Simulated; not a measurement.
This is a relaxation of cell and atoms with a plane-wave code on AlP, 4H polytype; the level of theory is PBE. The start is a rough guess from atomic radii.

Input (YAML):
```yaml
crystal:
  lattice:
    - [3.637982166, 0.0, 0.0]
    - [-1.818991083, 3.1505849743, 0.0]
    - [0.0, 0.0, 11.8816497541]
  atoms:
    - { symbol: Al, position: [0.0, 0.0, 0.0] }
    - { symbol: Al, position: [0.3333333333, 0.6666666667, 0.25] }
    - { symbol: Al, position: [0.0, 0.0, 0.5] }
    - { symbol: Al, position: [0.6666666667, 0.3333333333, 0.75] }
    - { symbol: P, position: [0.0, 0.0, 0.1875] }
    - { symbol: P, position: [0.3333333333, 0.6666666667, 0.4375] }
    - { symbol: P, position: [0.0, 0.0, 0.6875] }
    - { symbol: P, position: [0.6666666667, 0.3333333333, 0.9375] }
kpoints:
  mp_grid: { grid: [12, 12, 2] }
hamiltonian:
  xc: pbe
scf:
  occupations: { method: fermi_dirac, width: 0.02 }
relax:
  f_tol: 0.005
  cell: {}
output:
  write_density: true
  write_potential: true
  elf: true
  volumetric_format: npy
```

Run as `dft run input.yaml --threads 2 --pin off --max-ram 29491MiB --backend cpu --events-out ev --progress --plain --runs-dir out`.

Q: What wall time did it need on 2 threads of AMD EPYC 7R13 Processor (Zen 3), with other jobs on the host, and what peak of host memory did it reach?

A: About 35 s, with a peak of 0.61 GiB.

Abridged output:
```
Functional definition: PBE
Crystal: 8 atoms, lattice volume = 136.185 Å³
Basis set: ecut = 420 eV, 2631 PW (Γ)
Bands: 24, of which v1, the nominal top of the filled ones, is band 16 counted from 1 (15 counted from 0)
Symmetry: 12 space group operations
Space group: P63mc (ITA 186)
k-points: 38 of 288
preconditioner: auto → Resta (q_TF=auto, 2.143 Å⁻¹)  ε∞=4.9  [insulator: Δε(μ)=1.618 eV  σ=0.020 eV  ℏωp=18.0 eV]
relax step 1: F+E_penalty+E_count = -5175.69211923 eV  max|allowed force component| = 1.097e-1 eV/Å  Δτ_max = 0.0000 Å  P = +25.552 GPa  Ω = 136.185 Å³
relax step 2: F+E_penalty+E_count = -5177.55640735 eV  max|allowed force component| = 2.447e-2 eV/Å  Δτ_max = 0.0047 Å  P = +6.130 GPa  Ω = 156.356 Å³
relax step 3: F+E_penalty+E_count = -5177.72974935 eV  max|allowed force component| = 9.996e-3 eV/Å  Δτ_max = 0.0017 Å  P = +1.375 GPa  Ω = 164.016 Å³
relax step 4: F+E_penalty+E_count = -5177.74015055 eV  max|allowed force component| = 5.878e-3 eV/Å  Δτ_max = 0.0006 Å  P = +0.119 GPa  Ω = 166.375 Å³
relax step 5: F+E_penalty+E_count = -5177.74019377 eV  max|allowed force component| = 6.144e-4 eV/Å  Δτ_max = 0.0005 Å  P = +0.002 GPa  Ω = 166.604 Å³
relax step 6: F+E_penalty+E_count = -5177.76504171 eV  max|allowed force component| = 5.705e-4 eV/Å  Δτ_max = 0.0000 Å  P = +0.210 GPa  Ω = 166.604 Å³  (SCF on a basis re-selected at this cell)
relax step 7: F+E_penalty+E_count = -5177.76524172 eV  max|allowed force component| = 7.292e-4 eV/Å  Δτ_max = 0.0000 Å  P = +0.006 GPa  Ω = 167.013 Å³
relax step 8: F+E_penalty+E_count = -5177.76530982 eV  max|allowed force component| = 7.130e-4 eV/Å  Δτ_max = 0.0000 Å  P = +0.006 GPa  Ω = 167.013 Å³  (SCF on a basis re-selected at this cell)
Free energy (F): -5177.765310 eV
Fermi energy:    5.794042 eV
--- Per-component energies (eV) ---
  E_band       = 13.425271
  E_kinetic    = 372.493987
  E_local      = -337.563161
  E_nonlocal   = 177.708281
  E_hartree    = 102.403488
  E_xc         = -405.056267
  E_vxc        = -358.820259
  E_paw        = -4147.337723
  E_vpaw       = -45.200552
  E_ewald      = -940.413917
--- Stress (GPa, compression-positive) ---
        0.006451       0.000000       0.000000
        0.000000       0.006451       0.000000
        0.000000       0.000000       0.005492
  P = ⅓ Tr σ = 0.0061 GPa (0.061 kbar)
--- Relaxed structure (6 steps of the walk, 6 accepted, 2 SCFs on fresh bases) ---
  F+E_penalty+E_count = -5177.76530982 eV   max|allowed force component| = 7.130e-4 eV/Å
  cell:  # Å, volume = 167.0131 Å³
    - [3.890846, 0.000000, 0.000000]
    - [-1.945423, 3.369572, 0.000000]
    - [0.000000, 0.000000, 12.738900]
  atoms:
    - { symbol: Al, position: [0.000000, 0.000000, -0.000014] }
    - { symbol: Al, position: [0.333333, 0.666667, 0.250013] }
    - { symbol: Al, position: [0.000000, 0.000000, 0.499986] }
    - { symbol: Al, position: [0.666667, 0.333333, 0.750013] }
    - { symbol: P, position: [0.000000, 0.000000, 0.187194] }
    - { symbol: P, position: [0.333333, 0.666667, 0.437806] }
    - { symbol: P, position: [0.000000, 0.000000, 0.687194] }
    - { symbol: P, position: [0.666667, 0.333333, 0.937806] }
```

Planar averages along the third cell vector, from rho_z.tsv and v_z.tsv (valence density with its augmentation; electrostatic potential energy of an electron, of which only differences have a meaning):
```csv
z (Å),ρ (e/Å³),v_es (eV)
0.00,0.220,0.95
0.85,0.095,6.17
1.70,0.187,5.22
2.55,0.302,-4.64
3.40,0.160,2.18
4.25,0.098,7.40
5.10,0.222,2.05
5.94,0.308,-3.72
6.65,0.145,2.47
7.50,0.103,7.64
8.35,0.232,0.82
9.20,0.301,-2.89
10.05,0.111,3.44
10.90,0.123,7.69
11.75,0.257,-2.14
12.60,0.261,-0.43
```

The walk took 6 steps, besides SCFs solved again on a fresh basis, and changed the volume by +22.6 %. The last SCF, on a fresh basis, lies 259 meV an atom below the first. Final cell: it is hexagonal, P6_3mc (No. 186); conventional cell a = 3.891 Å, c = 12.739 Å, 20.88 Å³ an atom. Al has 4 P at 2.38 Å; Al has 4 P at 2.38–2.39 Å; P has 4 Al at 2.38 Å; P has 4 Al at 2.38–2.39 Å.

No spin polarisation and no zero-point or thermal motion; the cell was built from a prototype and may be hypothetical.
